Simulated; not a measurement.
Method: DFT PBE, scalar-relativistic, plane waves, PAW, and for the lanthanide a 4f-in-core norm-conserving potential. All cells share a 770 eV cutoff and Γ-centred k meshes spaced at most about 0.3 Å⁻¹ (about 0.25 or finer for metals, 2π included). No spin polarisation.

These are static total energies at zero pressure.

Two relaxed structures of ErSbRh3:

A.

```
CELL_PARAMETERS angstrom
4.82111 0.00000 0.00000
0.00000 4.82111 0.00000
0.00000 0.00000 4.82111
ATOMIC_POSITIONS crystal
Er 0.50000 0.50000 0.50000
Sb 0.00000 0.00000 0.00000
Rh 0.00000 0.50000 0.50000
Rh 0.50000 0.00000 0.50000
Rh 0.50000 0.50000 0.00000
```

B.

```
CELL_PARAMETERS angstrom
4.81010 0.00000 0.00000
0.00000 4.81010 0.00000
0.00000 0.00000 4.81010
ATOMIC_POSITIONS crystal
Er 0.00000 0.00000 0.00000
Sb 0.50000 0.50000 0.50000
Rh 0.00000 0.50000 0.50000
Rh 0.50000 0.00000 0.50000
Rh 0.50000 0.50000 0.00000
```

Question: Which arrangement of the elements on these sites is preferred, and by what margin?

Answer: B is lower, by 0.72 eV/atom. The two share one framework of sites and differ in which element sits where. A has the antiperovskite type, space group Pm-3m (No. 221), 22.4 Å³/atom and no gap on its mesh; B has the antiperovskite type, space group Pm-3m (No. 221), 22.3 Å³/atom and no gap. Counting Er or Rh atoms around Sb (for each partner element, those within 1.25 times its shortest distance or 1.15 times the sum of covalent radii, where it is the nearest in units of that sum or under 1.3; a plus sign parts groups by distance over the sum of covalent radii; the shortest distance is added where it exceeds 1.18 times the sum of covalent radii), A has Sb 20 from 3.4 Å and B has Sb 6+8. Even the lower one lies +0.15 eV/atom against the reference forms of the elements (uncorrected), so neither is stable at this level. In A, Er is surrounded by 6 Rh at 2.41 Å; Sb is surrounded by 12 Rh at 3.41 Å and 8 Er at 4.18 Å; around Rh lie 2 Er at 2.41 Å, 4 Sb at 3.41 Å and 8 Rh at 3.41 Å. In B, around Er lie 12 Rh at 3.40 Å; Sb has 6 Rh at 2.41 Å and 8 Er at 4.17 Å; around Rh lie 2 Sb at 2.41 Å, 4 Er at 3.40 Å and 8 Rh at 3.40 Å. Both come from invented guesses.

Spin–orbit coupling, which can matter for Sb, is left out.

The lanthanide is trivalent by construction, without f bands, f moments or other valences.
